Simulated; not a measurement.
# LaZn (CsCl type): zero-pressure volume and bulk modulus with RPBE + D4

The task here is to estimate one member of a computed series from the others.

Method: DFT RPBE + D4, scalar-relativistic, plane waves, PAW.

1 further run of the same task is left out (it didn't finish).

### The system as given

Symmetry: Pm-3m, No. 221, cubic system. The conventional cell has a = 3.750 Å, b = 3.750 Å, c = 3.750 Å, α = 90.00°, β = 90.00°, γ = 90.00°. Around La (site symmetry m-3m) lie 8 Zn at 3.25 Å. Zn (site symmetry m-3m) is surrounded by 8 La at 3.25 Å.

Structure file:

```
La Zn
1.0
     3.75000    0.00000    0.00000
     0.00000    3.75000    0.00000
     0.00000    0.00000    3.75000
La Zn
1 1
Direct
  0.00000 0.00000 0.00000
  0.50000 0.50000 0.50000
```

At PBE, an earlier run found 0.65 GPa for this cell of 26.367 Å³/atom (8×8×8 mesh), no gap.

The first run:

The input, input.yaml:

```yaml
crystal:
  lattice:
    - [3.7500005926, 0.0, 0.0]
    - [0.0, 3.7500005926, 0.0]
    - [0.0, 0.0, 3.7500005926]
  atoms:
    - { symbol: La, position: [0.0, 0.0, 0.0] }
    - { symbol: Zn, position: [0.5, 0.5, 0.5] }
basis:
  ecutwfc: 420
  ecutrho_ratio: 4
kpoints:
  mp_grid: { grid: [8, 8, 8] }
hamiltonian:
  xc: rpbe
  dispersion: d4
scf:
  occupations: { method: gaussian, width: 0.05 }
output:
  forces: true
  stress: true
  eigenvalues: true
```

Run with:

```console
dft run input.yaml --threads 4 --pin off --max-ram 6144MiB --backend cpu --events-out ev --progress --plain --runs-dir out
```

Steps of the session up to this table: At the given cell; Stepping to 26.262 Å³/atom; Stepping to 26.218 Å³/atom; Volume × 0.98 of the new zero; Volume × 1.02 of the new zero; Volume × 0.96 of the new zero; Volume × 1.04 of the new zero.

One table of the session follows, with a row left open; its other results are not shown here.

It belongs to the step «Energy and pressure against volume». 

```
volume (Å³/atom)  energy (meV/atom)  pressure (GPa)
          25.170               6.57            2.08
          25.694               1.60            0.99
          26.218               0.00            0.00
          26.743                  ?               ?
          27.267               5.71           -1.72
```

**Question.** Estimate the row for volume (Å³/atom) = 26.743.

Worked estimate for «energy (meV/atom)». A straight line through the neighbours (26.218, 0.00) and (27.267, 5.71) gives 0.00 + (5.71 − 0.00) × (26.743 − 26.218) / (27.267 − 26.218) = 2.86; a parabola fitted to 3 rows on both sides gives 1.37.

The run gave: energy (meV/atom): 1.46; pressure (GPa): -0.90. In «energy (meV/atom)» the line misses by +1.40 and the parabola by -0.09.

Timing: 8 of the runs behind this (inputs of 2 atoms) needed 0.53 to 0.62 s of wall time each (median 0.61 s), on 4 threads of Arm Neoverse V2. Among them: PBE single point, 0.53 s. The hosts were shared with other jobs. The program was a development build.
